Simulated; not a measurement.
## Two states of Sr₂MnO₄

```yaml
crystal:
  lattice:
    - [0.00000, 3.80886, 0.00000]
    - [3.80886, 0.00000, 0.00000]
    - [1.90443, 1.90443, -6.25244]
  atoms:
    - { symbol: Sr, position: [0.35438, 0.35438, 0.29124] }
    - { symbol: Sr, position: [0.64562, 0.64562, 0.70876] }
    - { symbol: Mn, position: [0.00000, 0.00000, 0.00000] }
    - { symbol: O, position: [0.50000, 0.00000, 0.00000] }
    - { symbol: O, position: [0.00000, 0.50000, 0.00000] }
    - { symbol: O, position: [0.15778, 0.15778, 0.68444] }
    - { symbol: O, position: [0.84222, 0.84222, 0.31556] }
```

The numbers come from plane-wave PAW DFT: r2SCAN, with U_eff = 4.85 eV on Mn d (all-electron-ortho-atomic projectors), 500 eV, 5×5×5 Γ-centred k points, fermi-dirac occupations (width 0.1 eV). Nothing was relaxed.

State A: no moments (no spin polarisation). State B: Mn3 up (collinear spin).

Problem. Compare the two self-consistent states.

Solution. State B is lower by 504.8 meV an atom at zero smearing; in free energy at this smearing B lies -500.9 meV an atom from A.

```tsv
state	free energy (meV/atom)	largest moment in a small sphere (μB)	net moment (μB/cell)	gap on mesh (eV)	pressure (GPa)	largest force (eV/Å)
A	500.9	0.00	0.00	metal	-2.4	0.24
B	0.0	2.97	3.05	metal	1.1	0.28
```

Origin: a known structure type with other elements, at an estimated volume, so it need not be a known compound. Caveats: another magnetic order, which this cell may not hold, can open a gap; the k mesh is coarse if the cell is a metal; odd electron count without spin polarisation, so a magnetic state may lie lower.

Run times: of two timed runs behind this (inputs of 7 atoms), the shorter took 48 s of wall time and the longer 2.1 min, on one thread (processor not recorded). The program was a development build.
